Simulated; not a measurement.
TiTe₂ (1T monolayer) was relaxed with 5 functionals in a plane-wave code, cell and atoms free, the symmetry of the start kept (meshes: PBE 6×6×1, r2SCAN 12×12×1, PBEsol 12×12×1, LDA 12×12×1, HSE06 6×6×1). These are computed values for a spin-unpolarised cell that may be hypothetical; none is a measurement.

The PBEsol result:
```
Ti Te
1.0
     3.66456    0.00000    0.00000
    -1.83228    3.17360    0.00000
     0.00000    0.00000   31.03482
Ti Te
1 2
Direct
  0.00000 0.00000 0.29000
  0.33333 0.66667 0.34631
  0.66667 0.33333 0.23368
```
The sheet repeats along a and b alone.

In-plane lattice: a = 3.665 Å, b = 3.665 Å, γ = 120.0°; thickness between the outer nuclei 3.50 Å. Ti is surrounded by 6 Te at 2.74 Å; Te is surrounded by 3 Ti at 2.74 Å.

Task: What lattice does r2SCAN give?

Result: a = 3.788 Å; the area differs by +6.9 % from PBEsol's. Around Ti lie 6 Te at 2.78 Å; around Te lie 3 Ti at 2.78 Å.

Task: How does the cell change with LDA?

Result: a = 3.626 Å; the area differs by -2.1 % from PBEsol's. Ti is surrounded by 6 Te at 2.72 Å; Te is surrounded by 3 Ti at 2.72 Å.

Task: Held at the r2SCAN cell, what mean stress do LDA and PBE find, and does its sign point to their own minimum?

Result: Yes. LDA -3.25 N/m, and its relaxed area is -8.4 % from r2SCAN's; PBE -0.13 N/m, and its relaxed area is -0.2 % from r2SCAN's. Compression counts positive, so a positive stress asks for a larger cell.

The cell is metallic with PBE, r2SCAN, PBEsol, LDA, HSE06, and these meshes limit the relaxed cells of a metal.

Time and hardware: 7 timed runs behind this (inputs of 3 atoms) took 5.3 s to 1.8 min of wall time each (median 8.2 s), on 2 threads of AMD EPYC 7R13 (Zen 3), plus one NVIDIA H100 GPU for 5 of the runs. For example: LDA single point, 5.3 s on 2 threads; HSE06 relaxation, 1.8 min on one NVIDIA H100 GPU, with 2 threads. This isn't a like-for-like benchmark. The hosts were shared with other jobs. The program was a development build.
